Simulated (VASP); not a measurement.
InGaAs2: relaxation of cell and atoms with PBEsol

Crystal: InGaAs2.

```
Ga In As
1.0
    -5.84485    0.00000    5.84485
    -5.84485   -5.84485    0.00000
     0.00000   -5.84485    5.84485
Ga In As
4 4 8
Direct
  0.00000 0.50000 0.00000
  0.00000 0.00000 0.00000
  0.00000 0.50000 0.50000
  0.50000 0.00000 0.00000
  0.00000 0.00000 0.50000
  0.50000 0.50000 0.00000
  0.50000 0.50000 0.50000
  0.50000 0.00000 0.50000
  0.12500 0.12500 0.12500
  0.12500 0.62500 0.12500
  0.12500 0.12500 0.62500
  0.12500 0.62500 0.62500
  0.62500 0.12500 0.12500
  0.62500 0.62500 0.12500
  0.62500 0.12500 0.62500
  0.62500 0.62500 0.62500
```

The cell was built by a generator and needn't be a form met in nature.

```yaml
Program: VASP 6.6.1
Task: relaxation of cell and atoms
Functional: PBEsol
Potentials_or_basis: VASP PAW PBE potentials, release 64 (Ga_d, In_d, As)
Cutoff: 600 eV
k_mesh: 6 × 6 × 6
Occupations: gaussian, width 0.03 eV
Spin: no spin polarisation
Further_INCAR_settings: ALGO = Normal; EDIFF = 1e-06; IBRION = 2; EDIFFG = -0.01; NSW = 90; ISIF = 3
```

```
Relaxed volume                         : 25.42 Å³/atom
Relaxed cell                           : a = 8.314 Å, b = 8.318 Å, c = 8.314 Å, α = 59.98°, β = 60.09°, γ = 59.98°
Space group after relaxing (to 0.05 Å) : Ima2 (No. 46)
Energy gained by relaxing              : 37.3 meV/atom
Ionic steps                            : 10
Pressure after relaxing                : 0.0 GPa
Largest force after relaxing           : 0.009 eV/Å
Band gap on the k mesh                 : 0.02 eV, direct
```

Forces on the atoms (eV/Å):
```
Ga   0.000  0.000  0.003
Ga   0.000  0.000  0.003
Ga  -0.002  0.002 -0.001
Ga   0.002 -0.002 -0.001
In   0.004 -0.004 -0.001
In  -0.004  0.004 -0.001
In   0.000  0.000  0.009
In   0.000  0.000  0.009
As  -0.001  0.001 -0.004
As   0.001 -0.001 -0.004
As   0.008 -0.001 -0.003
As   0.001 -0.008 -0.003
As  -0.008  0.001 -0.003
As  -0.001  0.008 -0.003
As  -0.002  0.002 -0.001
As   0.002 -0.002 -0.001
```

Step by step:
| step | energy change (eV) | largest force (eV/Å) | pressure (GPa) | volume (Å³) |
| --- | --- | --- | --- | --- |
| 1 | 0.0000 | 1.3897 | 1.93 | 399.35 |
| 2 | -0.4674 | 0.5111 | -1.23 | 417.00 |
| 3 | -0.4735 | 0.4291 | -1.55 | 419.24 |
| 4 | -0.5918 | 0.1116 | -0.13 | 407.87 |
| 5 | -0.5928 | 0.1115 | 0.09 | 406.62 |
| 6 | -0.5928 | 0.1141 | 0.03 | 406.87 |
| 7 | -0.5955 | 0.0460 | -0.02 | 407.03 |
| 8 | -0.5959 | 0.0334 | -0.03 | 407.11 |
| 9 | -0.5959 | 0.0342 | -0.03 | 407.12 |
| 10 | -0.5962 | 0.0091 | 0.01 | 406.78 |

Final structure:
```yaml
crystal:
  lattice:
    - [-5.88455, 0.00251, 5.87366]
    - [-5.88204, -5.88204, 0.00000]
    - [0.00251, -5.88455, 5.87366]
  atoms:
    - { symbol: Ga, position: [0.99987, 0.50013, 0.99987] }
    - { symbol: Ga, position: [0.99987, 0.00013, 0.99987] }
    - { symbol: Ga, position: [0.00030, 0.49983, 0.50003] }
    - { symbol: Ga, position: [0.50003, 0.99983, 0.00030] }
    - { symbol: In, position: [0.00111, 0.99995, 0.49900] }
    - { symbol: In, position: [0.49900, 0.49995, 0.00111] }
    - { symbol: In, position: [0.49926, 0.50074, 0.49926] }
    - { symbol: In, position: [0.49926, 0.00074, 0.49926] }
    - { symbol: As, position: [0.12974, 0.12954, 0.11118] }
    - { symbol: As, position: [0.11118, 0.62954, 0.12974] }
    - { symbol: As, position: [0.11512, 0.13494, 0.63476] }
    - { symbol: As, position: [0.11512, 0.61518, 0.63476] }
    - { symbol: As, position: [0.63476, 0.11518, 0.11512] }
    - { symbol: As, position: [0.63476, 0.63494, 0.11512] }
    - { symbol: As, position: [0.61987, 0.11969, 0.64075] }
    - { symbol: As, position: [0.64075, 0.61969, 0.61987] }
```

Levels at points of the mesh, in eV from the valence-band top:
```tsv
k point	band 70	band 71	band 72	band 73	band 74	band 75
(0.00, 0.00, 0.00)	-0.25	-0.08	0.00	0.02	0.58	0.78
(0.50, 0.00, 0.00)	-0.75	-0.47	-0.46	0.83	1.40	1.90
(0.00, 0.50, 0.00)	-0.65	-0.56	-0.56	1.09	1.09	2.01
(0.50, 0.50, 0.00)	-1.16	-1.02	-0.86	1.84	1.89	2.32
(0.50, 0.00, 0.50)	-1.13	-1.13	-0.89	1.83	2.02	2.50
```

It took 89 min on 1 × NVIDIA H100 80GB with 1 thread of AMD EPYC 7R13 Processor (Zen 3), on a shared host, peak memory 2.6 GiB.

Caveat: the PAW data sets were made with another functional, which shifts forces and pressure a little; spin-orbit coupling is left out, which moves the levels of the heavy elements. PBEsol gaps usually lie below the measured ones, often by a third to a half.
